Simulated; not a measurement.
## K$_{2}$OsBr$_{4}$O$_{2}$: reading a single point

```
K Os O Br
1.0
    -3.59261    3.59261    4.49757
     3.59261   -3.59261    4.49757
     3.59261    3.59261   -4.49757
K Os O Br
2 1 2 4
Cartesian
  0.0000 3.5926 2.2488
  3.5926 0.0000 2.2488
  0.0000 0.0000 0.0000
  0.0000 0.0000 1.7981
  0.0000 0.0000 7.1970
  1.7288 1.7288 0.0000
  1.8638 -1.8638 4.4976
  1.8638 1.8638 4.4976
  -1.8638 1.8638 4.4976
```

Method: r2SCAN, no spin polarisation; PAW, plane waves to 500 eV, 5×5×5 Γ-centred mesh, fermi-dirac occupations (width 0.1 eV), atoms fixed.

(1) Is there a gap, and of what kind?

(2) Is it stable against the elements?

(3) Give the Bader charges.

(4) Which orbitals make up the band edges?

(5) What does the stress say?

(6) Where is the largest force?

(7) Describe some of the short contacts.

Origin: a known structure type with other elements, at an estimated volume, so it need not be a known compound. Caveats: no spin-orbit coupling, which can shift this gap by tenths of an eV; atoms or cell far from equilibrium.

Answers

(1) The gap is 1.37 eV, direct at the points sampled.

(2) -1.19 eV an atom against the elements' usual phases (free molecules for gases, crystals otherwise, with no correction for O₂ or N₂), so it is bound against them; other compounds may still compete. Relaxing would lower it.

(3) Bader charges in e: K +0.87, Os +1.85, Br -0.49, O -0.80. In the mean Os gives up most and O takes most.

(4) Within 0.7 eV of the edges, the states project mainly on Br p (50 %) and Os d (47 %) below the gap and on O p (48 %) and Os d (48 %) above it.

(5) The pressure is 1.6 GPa (compression positive), so with the atoms held at these fractions the cell would first expand; the forces are large, so a full relaxation may end otherwise. The principal stresses -6.1, 5.4, 5.4 GPa differ, so its shape would change too.

(6) The largest is on O4 (and as large on other atoms): 2.53 eV/Å, components (0.00, 0.00, -2.53). It makes 0° with the line to a nearest neighbour, Os3 at 1.80 Å, pointing towards it.

(7) Os–O at 1.80 Å: least valence density 1.47 e/Å³ and ELF 0.31 there. K–Br at 3.39 Å: least valence density 0.06 e/Å³ and ELF 0.02 there, a closed-shell (ionic or weak) contact. K–O at 3.62 Å: least valence density 0.02 e/Å³ and ELF 0.00 there, so no covalent bond. Br–Os at 2.44 Å is left out, since its least density falls inside a PAW sphere. Both are smooth PAW fields, read partly inside the augmentation spheres.

Run time: the run behind this (9 atoms in its input) needed 2.3 min (wall time) on one thread (processor not recorded). The program was a development build.
